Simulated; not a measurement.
The elements of this relaxed trial crystal are hidden behind letters.

```
lattice vectors (Å)
  -1.7674    1.7674   12.7691
   1.7674   -1.7674   12.7691
   1.7674    1.7674  -12.7691
fractional positions
X 0.5392 0.0392 0.5000
X 0.5968 0.5968 0.0000
X 0.1532 0.6532 0.5000
X 0.2108 0.2108 0.0000
X 0.7892 0.7892 0.0000
X 0.3468 0.8468 0.5000
X 0.4032 0.4032 0.0000
X 0.9608 0.4608 0.5000
Z 0.7500 0.2500 0.5000
Z 0.0000 0.0000 0.0000
```

These are results of DFT PBE, scalar-relativistic, plane waves, PAW, not measurements. The final run on the 10-atom cell used 420 eV, a Γ-centred 12×12×12 mesh, 0.10 eV smearing and no spin polarisation.

```
Space group                                  : I4_1/amd (No. 141)
Conventional cell                            : a = 3.535 Å, c = 25.538 Å
Volume per atom                              : 15.95 Å³
Density                                      : 2.59 g/cm³
Formation energy                             : +0.27 eV/atom
Gap on the 12×12×12 mesh of the 10-atom cell : 0 eV (the bands overlap slightly)
```

Energies are uncorrected and count from the elements' standard states at the same level.

Task: X is a p-block element of period 3 and Z is a p-block element of period 2. Which elements are they?

Result: X = Si, Z = C, so the formula is Si4C. Density times volume gives a mean mass of 2.59 × 15.95/1.6605 = 24.9 u per atom, and this set has 24.9 u. Around Si on its first site lie 2 C at 2.03 Å and 2 Si at 2.30 Å; around Si on its second site lie 4 Si at 2.28–2.30 Å; C is surrounded by 4 Si at 2.03 Å. Other sets within the hints have nearly the same mass, so mass alone doesn't settle it; this one was computed.

The zero gap may come from the functional, which often closes small gaps, or the cell may be a true semimetal. Symmetry constrained the relaxation, so the result can be a saddle point. Another cell of the same search, in I4_1/a, lies 172 meV/atom lower, so this cell isn't the stable form at this level.

Wall-clock times with 10 atoms in the input, where recorded: PBE single point (2 runs), 34 to 35 s each; PBE cell relaxation (3 runs), 42 s to 4.4 min each. They ran on one thread of Intel Xeon at 2.7 GHz. Launch command: `dft run input.yaml --threads 1 --pin off --max-ram 2560MiB --backend cpu --events-out ev --progress --plain --runs-dir out`. This isn't a like-for-like benchmark. The hosts were shared, and the program was a development build.
